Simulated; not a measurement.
An input:

```yaml
crystal:
  lattice:
    - [-1.9137253733, 1.9137253733, 1.9137253733]
    - [1.9137253733, -1.9137253733, 1.9137253733]
    - [1.9137253733, 1.9137253733, -1.9137253733]
  atoms:
    - { symbol: Sn, position: [0.0, 0.0, 0.0] }
hamiltonian:
  xc: lda
  pseudopotentials:
    kind: paw
    paw:
      Sn: "pseudopotentials/Sn.paw"
basis:
  ecutwfc: 420
  fft_grid_basis: typed
kpoints:
  mp_grid: { grid: [12, 12, 12], shift: [0, 0, 0] }
magnetization:
  spin_polarized: false
scf:
  occupations: { method: fermi_dirac, width: 0.1 }
relax:
  max_steps: 60
  f_tol: 0.01
  cell: {}
output:
  write_density: true
  write_potential: true
  elf: true
  volumetric_format: npy
```

Output

```
Warning: the record states the generating functional pbe (its physics header spells it `PBE`), which answers neither for hamiltonian.xc's functional nor for the lda family's — results may be inconsistent (PPs are generated against a specific XC)
Engine: dft, aarch64-unknown-linux-gnu
Pseudopotentials: kind: paw
Pseudopotential: Sn, paw, valence charge 14, recommended cutoff 420 eV (normal) 
Functional definition: SPW92
  exchange = slater_x
  correlation = pw_c
Crystal: 1 atoms, lattice volume = 28.035 Å³
Basis set: ecut = 420 eV, 555 PW (Γ)
Bands: 11, of which v1, the nominal top of the filled ones, is band 7 counted from 1 (6 counted from 0)
Symmetry: 48 space group operations
Space group: Im-3m (ITA 229), of the structure as read, at distance tolerance 3.0e-5 Å
k-points: 72 of 1728
Non-local potential: Sn, projectors of the file, l = 0: 2, l = 1: 2, l = 2: 2, l = 3: 2
PAW form: soft (Blöchl's): semilocal exchange-correlation on the pseudo side does not see the compensation charge
PAW frozen core: Sn, regenerated for the run's functional, and the local potential with it (the file was generated under x = pbe(κ = 0.804, μ = 0.2195149727645171), c = pbe(β = 0.06672455060314922))
PAW one-centre angular grid: Sn, 590 points (default); XC on 64 Gauss nodes
Initial density: superposition of atomic densities (neutral atoms: chi_scale 0, normalization atom), corrected by the library's trained network
Initial wavefunctions: pseudopotential atomic-orbital guess
Functional: x = slater, c = lda
SCF iter   1: F=—  HF=-5879.460344 eV  |F-HF|=—  |Δ(HF+E_count)|=         —  Δρ=6.62e-3  dr2=5.59e-3  ethr=1.77e-3  ⟨swp⟩=5.0  Hψ=4612  notcnv=0
SCF iter   2: F=—  HF=-5879.457640 eV  |F-HF|=—  |Δ(HF+E_count)|=   2.70e-3  Δρ=3.19e-3  dr2=1.40e-3  ethr=3.99e-5  ⟨swp⟩=2.4  Hψ=1686  notcnv=0
SCF iter   3: F=—  HF=-5879.457177 eV  |F-HF|=—  |Δ(HF+E_count)|=   4.62e-4  Δρ=5.38e-4  dr2=1.02e-4  ethr=1.00e-5  ⟨swp⟩=2.6  Hψ=1284  notcnv=0
SCF iter   4: F=—  HF=-5879.457149 eV  |F-HF|=—  |Δ(HF+E_count)|=   2.80e-5  Δρ=1.09e-4  dr2=2.06e-6  ethr=7.26e-7  ⟨swp⟩=2.4  Hψ=1220  notcnv=0
SCF iter   5: F=—  HF=-5879.457144 eV  |F-HF|=—  |Δ(HF+E_count)|=   5.43e-6  Δρ=7.49e-5  dr2=1.95e-6  ethr=1.47e-8  ⟨swp⟩=2.0  Hψ=1311  notcnv=0
SCF iter   6: F=—  HF=-5879.457143 eV  |F-HF|=—  |Δ(HF+E_count)|=   8.91e-7  Δρ=3.01e-5  dr2=3.40e-7  ethr=1.39e-8  ⟨swp⟩=2.0  Hψ=1291  notcnv=0
SCF iter   7: F=-5879.457143 eV  HF=-5879.457143 eV  |F-HF|=1.11e-8  |Δ(HF+E_count)|=   2.01e-7  Δρ=5.10e-6  dr2=9.28e-9  ethr=7.14e-10  ⟨swp⟩=7.9  Hψ=4273  notcnv=0
SCF 1 converged in 7 iterations: F = -5879.457143 eV  dr2 = 9.28e-9
relax step   1: F+E_penalty+E_count = -5879.45714267 eV  Δ(F+E_penalty+E_count) = +0.000e0 eV  max|allowed force component| = 0.000e0 eV/Å  Δτ_max = 0.0000 Å  P = -4.607 GPa  Ω = 28.035 Å³  (7 SCF iters, dr2 threshold 1.00e-7 eV, accepted)
...
iter 1 solved again at ethr=2.78e-7 eV; its pass at ethr=3.10e-3 eV (dr2=3.90e-5 eV) is discarded
SCF iter   1: F=—  HF=-5879.498826 eV  |F-HF|=—  |Δ(HF+E_count)|=         —  Δρ=8.01e-5  dr2=2.48e-7  ethr=2.78e-7  ⟨swp⟩=2.6  Hψ=6527  notcnv=0
SCF iter   2: F=—  HF=-5879.498826 eV  |F-HF|=—  |Δ(HF+E_count)|=   6.19e-7  Δρ=4.02e-5  dr2=5.35e-8  ethr=1.77e-9  ⟨swp⟩=2.0  Hψ=1272  notcnv=0
SCF iter   3: F=—  HF=-5879.498826 eV  |F-HF|=—  |Δ(HF+E_count)|=   6.08e-8  Δρ=8.80e-6  dr2=4.31e-9  ethr=3.82e-10  ⟨swp⟩=2.8  Hψ=1447  notcnv=0
SCF iter   4: F=—  HF=-5879.498826 eV  |F-HF|=—  |Δ(HF+E_count)|=   2.82e-9  Δρ=5.72e-7  dr2=3.48e-11  ethr=3.08e-11  ⟨swp⟩=2.0  Hψ=922  notcnv=0
SCF iter   5: F=-5879.498826 eV  HF=-5879.498826 eV  |F-HF|=0.00e0  |Δ(HF+E_count)|=  1.36e-11  Δρ=8.96e-8  dr2=1.92e-12  ethr=1.00e-12  ⟨swp⟩=5.2  Hψ=2806  notcnv=0
SCF 4 converged in 5 iterations: F = -5879.498826 eV  dr2 = 1.92e-12
relax step   4: F+E_penalty+E_count = -5879.49882570 eV  Δ(F+E_penalty+E_count) = +3.918e-4 eV  max|allowed force component| = 0.000e0 eV/Å  Δτ_max = 0.0000 Å  P = -0.049 GPa  Ω = 25.417 Å³  stress off target by 4.92e-2 GPa  SCF on the basis re-selected at this cell (its energy is not comparable with the rows above)  (5 SCF iters)
basis re-selected at this cell: Δ(F+E_penalty+E_count) = +3.918e-4 eV, ΔP = -0.007 GPa vs the last step (what re-selecting the basis moved, of the pressure what is left beyond the Pulay correction that the steps carried, after the strain that the cell walked since its last selection, with what the two solves' SCF thresholds leave and, on support functions, any second-order correction that the steps lacked; it is no measure of the basis error at this ecutwfc). This SCF's stress stands 4.92e-2 GPa from its target on what of the cell is left free (relax.cell.stress_tol is 5.00e-2 GPa) and its largest allowed force component is 0.00e0 eV/Å (relax.f_tol is 1.00e-2 eV/Å): within both
SCF converged after 5 iterations
Free energy (F): -5879.498826 eV
Harris-Foulkes:  -5879.498826 eV  (|F-HF|=0.00e0)
Internal energy: -5879.482191 eV  (E = F + TS)
E sigma→0 (E₀):  -5879.490508 eV
Entropy (-TS):   -0.016635 eV (-16.635 meV/atom)
Fermi energy:    11.569142 eV
--- Per-component energies (eV) ---
  E_band       = -71.345751
  E_kinetic    = 188.100494
  E_local      = -781.395021  (includes V_loc(G=0)·N_el)
  E_nonlocal   = -28.269618
  E_hartree    = 501.280061
  E_xc         = -379.843657
  E_vxc        = -99.540283  (∫ρ·V_xc dr)
  E_paw        = -3993.435449  (= ΣΔE_a)
  E_vpaw       = -352.801472  (= ΣTr[D̂ρ^β])
  E_aug_tail   = -0.000000  (compensation charges beyond the density's cutoff)
  E_ewald      = -1386.343898
  E_core_change = 0.424898  (= ΣΔE_core)
  E_smearing   = -0.016635  (= −TS)
  E_closure    = -0.000000  (closes the sum)
  Σ components = -5879.498826   (vs F -5879.498826, Δ=0.00e0)
--- Forces (eV/Å), atoms counted from 1 ---
  atom   1  Sn    -0.00000000     0.00000000     0.00000000
  max |Σ_I F_I| component: 5.00e-30 eV/Å
--- Stress (GPa, compression-positive) ---
       -0.049175      -0.000000       0.000000
       -0.000000      -0.049175       0.000000
        0.000000       0.000000      -0.049175
  P = ⅓ Tr σ = -0.0492 GPa (-0.492 kbar)
--- Band table (eV; the first three rows and the last of 72) ---
  k-point 0: bands = ["-9.9584", "-9.9584", "-9.9584", "-9.7861", "-9.7861", "-0.0836", "19.9921", "19.9921", "19.9921", "23.8863", "23.8863"]
  k-point 1: bands = ["-9.9623", "-9.9529", "-9.9404", "-9.7905", "-9.7866", "0.0763", "18.6458", "19.3634", "19.7622", "22.6379", "22.9680"]
  k-point 2: bands = ["-9.9730", "-9.9402", "-9.8909", "-9.8008", "-9.7878", "0.5571", "15.9635", "18.1566", "19.1413", "21.6084", "21.9456"]
  k-point 71: bands = ["-9.9884", "-9.9884", "-9.7080", "-9.7080", "-9.7080", "9.2711", "10.9703", "10.9703", "10.9703", "15.4927", "15.4927"]
--- Relaxed structure (3 steps of the walk, 3 accepted, 1 SCFs on fresh bases) ---
  F+E_penalty+E_count = -5879.49882570 eV   max|allowed force component| = 0.000e0 eV/Å   (the final SCF, on the basis selected at the relaxed cell)
  cell:  # Å, volume = 25.4168 Å³
    - [-1.8521954803475422, 1.8521954803475424, 1.8521954803475422]
    - [1.8521954803475422, -1.8521954803475424, 1.8521954803475422]
    - [1.8521954803475422, 1.8521954803475424, -1.8521954803475422]
  atoms:
    - { symbol: Sn, position: [0.0, 0.0, 0.0] }
```

Timing: the run behind this took 2.7 s (wall time) on 2 threads of Arm Neoverse V2. The host was shared, so the time is rough. The program was a development build.
